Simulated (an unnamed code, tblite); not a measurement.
# LaY₂As₃ with GFN1-xTB from a Python script

These are simulated results from tblite 0.8.0, not measurements. The cell was built from a prototype and was relaxed with r2SCAN in plane waves (unnamed code). It may be hypothetical. All runs are without spin polarisation.

The symmetry is I4/mmm (No. 139, tetragonal); a = 4.222 Å, c = 17.834 Å in the conventional setting, 26.49 Å³ an atom. Around Y lie 6 As at 2.89–3.00 Å; around As lie 5 Y at 2.89–2.99 Å and 1 La at 3.04 Å; around As lie 4 La at 2.99 Å and 2 Y at 3.00 Å; around La lie 6 As at 2.99–3.04 Å.

tblite solves periodic systems at the zone centre alone, so the script builds a cluster of 2×2×1 conventional cells (48 atoms), which folds in a coarse mesh of k points.

Input script:

```python
import json
from ase import Atoms
from ase.build import make_supercell
from ase.units import Bohr, GPa, Hartree
from tblite.interface import Calculator

atoms = Atoms(['Y', 'As', 'Y', 'As', 'La', 'As'],
              cell=[[-2.11082044, 2.11082044, 8.91719241], [2.11082044, -2.11082044, 8.91719241], [2.11082044, 2.11082044, -8.91719241]],
              scaled_positions=[[0.832006347, 0.832006347, 0.0], [0.670211788, 0.670211788, 0.0], [0.167993653, 0.167993653, 0.0], [0.0, 0.0, 0.0], [0.5, 0.5, 0.0], [0.329788212, 0.329788212, 0.0]],
              pbc=True)
cluster = make_supercell(atoms, [[0, 2, 2], [2, 0, 2], [1, 1, 0]])
calc = Calculator('GFN1-xTB', cluster.numbers, cluster.positions / Bohr, lattice=cluster.cell[:] / Bohr, periodic=cluster.pbc)
calc.set('temperature', 0.02 / Hartree)
calc.set('max-iter', 150)
res = calc.singlepoint()
levels = res.get('orbital-energies') * Hartree
nv = round(res.get('orbital-occupations').sum() / 2)
cells = len(cluster) // len(atoms)
out = {'energy_per_cell': res.get('energy') * Hartree / cells, 'homo': levels[nv - 1], 'lumo': levels[nv],
       'stress': (-res.get('virial') * Hartree / cluster.get_volume() / GPa).tolist(), 'charges': res.get('charges')[:len(atoms)].tolist(), 'electrons': 2 * nv / cells}
json.dump(out, open('results.json', 'w'))
for key, value in out.items():
    print(key, value)
```

Command: `python run.py`.

Output:

```
------------------------------------------------------------
  cycle        total energy    energy error   density error
------------------------------------------------------------
      1     -68.02264056992  -6.7636198E+01   1.1141364E+00
      2     -249.4969108585  -1.8147427E+02   2.7910814E+00
      3     -60.79805732946   1.8869885E+02   7.5476604E-01
      4     -78.06231121295  -1.7264254E+01   1.8468344E+00
      5     -74.15486568488   3.9074455E+00   7.0238766E-01
      6      22.54978145065   9.6704647E+01   1.2658801E+00
      7     -73.45447047337  -9.6004252E+01   1.4063810E+00
      8     -69.96793433943   3.4865361E+00   7.4723285E-01
      9     -81.17140714902  -1.1203473E+01   1.3945875E+00
     10     -48.66499737699   3.2506410E+01   7.0340043E-01
     11     -75.59084306362  -2.6925846E+01   5.2274120E-01
     12     -73.06844691227   2.5223962E+00   4.6003211E-01
     13     -75.06030797686  -1.9918611E+00   4.4651487E-01
     14     -75.55656820739  -4.9626023E-01   3.6179671E-01
     15     -77.88280781357  -2.3262396E+00   3.1847507E-01
     16     -78.65097057398  -7.6816276E-01   3.0342184E-01
     17     -78.21445813655   4.3651244E-01   2.9223610E-01
     18     -79.81644569334  -1.6019876E+00   2.7248802E-01
     19     -79.44807792587   3.6836777E-01   2.6706438E-01
     20     -78.89141367330   5.5666425E-01   2.9688340E-01
     21     -79.00509958305  -1.1368591E-01   3.8036641E-01
     22     -78.51653247056   4.8856711E-01   4.2040233E-01
     23     -78.54171783441  -2.5185364E-02   4.0991756E-01
     24     -80.11636638340  -1.5746485E+00   2.9466357E-01
     25     -80.12103951067  -4.6731273E-03   2.5531565E-01
     26     -80.10327616210   1.7763349E-02   2.4734644E-01
     27     -80.20137357398  -9.8097412E-02   2.4682925E-01
     28     -80.14643873567   5.4934838E-02   2.4048969E-01
     29     -79.37985214772   7.6658659E-01   3.4623402E-01
     30     -80.40828296931  -1.0284308E+00   2.4023747E-01
     31     -80.47571919245  -6.7436223E-02   1.6567921E-01
     32     -80.42235903007   5.3360162E-02   1.6163052E-01
     33     -80.15179158085   2.7056745E-01   1.7530200E-01
     34     -80.28568876753  -1.3389719E-01   1.7022164E-01
     35     -80.80075355243  -5.1506478E-01   1.7062070E-01
     36     -81.31998817515  -5.1923462E-01   1.2243273E-01
     37     -81.35432396377  -3.4335789E-02   1.2330041E-01
     38     -81.35416233067   1.6163309E-04   1.2343773E-01
     39     -81.36257765496  -8.4153243E-03   1.2224120E-01
     40     -81.42593296331  -6.3355308E-02   1.0588817E-01
     41     -81.47050429368  -4.4571330E-02   9.2144344E-02
     42     -81.50373863240  -3.3234339E-02   7.9328202E-02
     43     -81.50588788183  -2.1492494E-03   6.8565932E-02
     44     -81.50654469008  -6.5680825E-04   6.8800884E-02
     45     -81.50290030024   3.6443898E-03   5.7448195E-02
     46     -81.53278402176  -2.9883722E-02   6.1092604E-02
     47     -81.53776193097  -4.9779092E-03   5.7624854E-02
     48     -81.53702884500   7.3308597E-04   5.6114765E-02
     49     -81.53388326827   3.1455767E-03   4.7134269E-02
     50     -81.53487051719  -9.8724892E-04   4.2532889E-02
     51     -81.53726138011  -2.3908629E-03   3.7746267E-02
     52     -81.54391955389  -6.6581738E-03   3.5707331E-02
     53     -81.55903876908  -1.5119215E-02   3.1636354E-02
     54     -81.56664118822  -7.6024191E-03   2.9185971E-02
     55     -81.56455674643   2.0844418E-03   2.8864404E-02
     56     -81.56469760803  -1.4086160E-04   2.6674024E-02
     57     -81.56792943915  -3.2318311E-03   2.4257996E-02
     58     -81.57224998161  -4.3205425E-03   2.0880278E-02
     59     -81.57306781089  -8.1782928E-04   2.0220821E-02
     60     -81.57278168369   2.8612719E-04   2.1114833E-02
     61     -81.57617072358  -3.3890399E-03   1.8796887E-02
     62     -81.57994964438  -3.7789208E-03   1.5998326E-02
     63     -81.58062596635  -6.7632197E-04   1.6203115E-02
     64     -81.58132190382  -6.9593747E-04   1.5435598E-02
     65     -81.58612334530  -4.8014415E-03   1.2080838E-02
     66     -81.58761413205  -1.4907867E-03   1.0096402E-02
     67     -81.58938920802  -1.7750760E-03   6.8116782E-03
     68     -81.58977736610  -3.8815808E-04   6.2556835E-03
     69     -81.58988257883  -1.0521273E-04   6.6393490E-03
     70     -81.59009628009  -2.1370127E-04   5.9276748E-03
     71     -81.59041215668  -3.1587659E-04   4.4316451E-03
     72     -81.59057564614  -1.6348945E-04   3.6095693E-03
     73     -81.59072626289  -1.5061675E-04   2.7157934E-03
     74     -81.59078169487  -5.5431980E-05   2.2756080E-03
     75     -81.59081531247  -3.3617599E-05   1.9216436E-03
     76     -81.59084151641  -2.6203942E-05   1.4765384E-03
     77     -81.59085655977  -1.5043355E-05   1.3287536E-03
     78     -81.59085633529   2.2447743E-07   1.1969539E-03
     79     -81.59087790694  -2.1571653E-05   9.1208251E-04
     80     -81.59088926692  -1.1359977E-05   7.3577584E-04
     81     -81.59089356225  -4.2953273E-06   5.7427743E-04
     82     -81.59089549389  -1.9316488E-06   4.7967282E-04
     83     -81.59089559515  -1.0125797E-07   4.1670347E-04
     84     -81.59089571765  -1.2250294E-07   3.6878522E-04
     85     -81.59089555544   1.6221981E-07   3.5794726E-04
     86     -81.59089551570   3.9731361E-08   3.4559046E-04
     87     -81.59089646609  -9.5038331E-07   2.4674672E-04
     88     -81.59089637602   9.0067985E-08   1.8387270E-04
     89     -81.59089697728  -6.0126222E-07   1.0013284E-04
     90     -81.59089700811  -3.0824239E-08   8.3637829E-05
     91     -81.59089699531   1.2790991E-08   8.6682299E-05
     92     -81.59089694645   4.8866909E-08   1.0489088E-04
     93     -81.59089700006  -5.3608602E-08   8.5971437E-05
     94     -81.59089701242  -1.2360587E-08   7.3711612E-05
     95     -81.59089704887  -3.6455518E-08   4.1282723E-05
     96     -81.59089705625  -7.3800095E-09   2.0626937E-05
     97     -81.59089705752  -1.2714878E-09   1.2297745E-05
------------------------------------------------------------

energy_per_cell -277.5251744883366
homo -6.648607171221439
lumo -6.648515564402648
stress [[-9.89045333555695, 1.0979294945230047e-08, 7.925829179774142e-08], [1.0979294944059223e-08, -9.890453335698567, 7.933300766270823e-08], [7.925829179556149e-08, 7.933300765960989e-08, -6.443384935227898]]
charges [0.15617039630460372, -0.12442580610186088, 0.15618820756737195, -0.11458445665825334, 0.0510700723894173, -0.12442915319066844]
electrons 24.0
```

The cycle table is in hartree for the whole cluster, and the lines after it are in eV (the energy for one cell). The printed stress is in GPa and positive in compression, and the pressure is its mean diagonal.

GFN1-xTB gives no gap at the points read. On the same cell, plane-wave PBE (unnamed code, 8×8×8 k points and the special points) gives no gap (an overlap of 0.55 eV at the points read) and r2SCAN no gap (an overlap of 0.28 eV at the points read); on shared hosts these took about 20 and 43 core-seconds on the 6-atom cell. Spin-orbit coupling, left out in all these runs, can cut or reorder the gap by tenths of an eV, up to about 1 eV with Pb or Bi.

The same script was run on cells scaled at fixed shape and fractional coordinates:

| volume (Å³/atom) | energy (meV/atom) | pressure (GPa, positive in compression) | gap (eV) |
| --- | --- | --- | --- |
| 23.31 | -217.5 | -11.81 | 0.00 |
| 24.90 | -99.5 | -11.91 | 0.00 |
| 26.49 | 0.0 | -8.74 | 0.00 |
| 28.08 | 89.6 | -9.29 | 0.01 |
| 29.67 | 184.2 | -9.74 | 0.01 |

The minimum lies beyond the smallest of these volumes.

xTB was fitted mostly to molecules, and a small cluster samples few k points, so gaps, pressures and kinks along a curve can be far from a solid's.

Spin-orbit coupling is left out.
